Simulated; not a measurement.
Elements on the sites of an ideal fcc lattice, at a guessed lattice constant:

```
Cu Rh Ag Ir
1.0
    -3.86047   -3.86047    0.00000
     0.00000    3.86047    3.86047
    -3.86047    3.86047   -3.86047
Cu Rh Ag Ir
3 1 2 6
Direct
  0.83333 0.66667 0.66667
  0.66667 0.83333 0.33333
  0.16667 0.83333 0.33333
  0.00000 0.00000 0.00000
  0.33333 0.16667 0.66667
  0.16667 0.33333 0.33333
  0.50000 0.00000 0.00000
  0.83333 0.16667 0.66667
  0.66667 0.33333 0.33333
  0.50000 0.50000 0.00000
  0.00000 0.50000 0.00000
  0.33333 0.66667 0.66667
```

Cell and atoms were relaxed without symmetry on coarser meshes and computed once more. Computed with DFT PBE, scalar-relativistic, plane waves, PAW.

Settings: cutoff 420 eV, Γ-centred mesh 7×7×5 on the computed 12-atom cell, Gaussian smearing of 0.10 eV; no spin polarisation.

The relaxation ran on 3×3×2 (shifted) and then 4×5×3 k points with a smearing of 0.1 eV, from sites shaken by 0.02 Å.

Question: What does the relaxation give?

Answer: A volume of 14.43 Å³/atom and no gap on the mesh. It lies 0.24 eV/atom above the elements' standard states (static lattices, no corrections for gases). The atoms leave their sites by 0.08 Å (root mean square) and 0.11 Å at most, and the cell stretches by up to 1.5 % at fixed volume.

```
Cu Rh Ag Ir
1.0
    -3.85964   -3.93361    0.01240
     0.01577    3.90545    3.81529
    -3.83458    3.92107   -3.84657
Cu Rh Ag Ir
3 1 2 6
Cartesian
  -5.6919 1.9398 0.0459
  -3.8791 1.9475 1.8711
  -1.9110 3.8422 1.8888
  -3.8172 7.8028 -0.0424
  -3.7736 1.9638 -1.9263
  -1.9292 1.9344 -0.0080
  -1.9858 -1.9820 0.0063
  -5.7272 0.0888 -1.8901
  -3.8676 -0.0955 0.0063
  -2.0011 0.0306 1.9338
  -7.6102 1.9169 -1.8678
  -3.8867 3.9574 -0.0473
```

The final mesh leaves forces up to 0.14 eV/Å and stresses up to 0.3 GPa: the relaxation ran on a coarser mesh, so the cell's shape, its bonds and its energy belong partly to that mesh.

Spin-orbit coupling is left out, which matters for the bands of heavy elements.

Cost: 2 runs of about 4.3 core-minutes in all (earlier runs that led there not counted), on Intel Xeon Platinum 8559C (Emerald Rapids) (shared hosts).